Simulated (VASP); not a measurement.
Crystal: PtS.

```
CELL_PARAMETERS angstrom
0.00000 2.89541 2.89541
2.89541 0.00000 2.89541
2.89541 2.89541 0.00000
ATOMIC_POSITIONS crystal
Pt 0.00000 0.00000 0.00000
S 0.25000 0.25000 0.25000
```

The cell comes from a database or a generator and needn't be the stable form of this composition.

Base run:

* Program: VASP 6.6.1
* Functional: LDA
* Potentials or basis: VASP PAW LDA potentials, release 64 (Pt, S)
* Cutoff: 520 eV
* k mesh: 6 × 6 × 6
* Occupations: gaussian, width 0.05 eV
* Spin: collinear spin, ferromagnetic start
* Starting moments: [0.5, 0.0] μB

Its results: pressure -19.4 GPa.

Question: The run is repeated on the same cell with these changes: further incar settings from ALGO = Normal; EDIFF = 1e-06; NBANDS = 19 to ALGO = Normal; EDIFF = 1e-06; fixed moment from none to 1 μB. What comes out?

Answer: Pressure -18.3 GPa; site moments Pt +0.59; S +0.22 μB.

Caveats: so large a pressure means that the cell lies far from this level's equilibrium, or that cutoff or potentials fall short (some runs); the total moment is fixed, so each spin has its own Fermi level (some runs).

Of two timed runs behind this (LDA single point; inputs of 2 atoms), the shorter took 9.7 s of wall time and the longer 14 s, on one MPI rank of AMD EPYC 9R45 (Zen 5). Launch command: `mpirun -np 1 vasp_std > vasp.out`. The hosts were shared with other jobs.
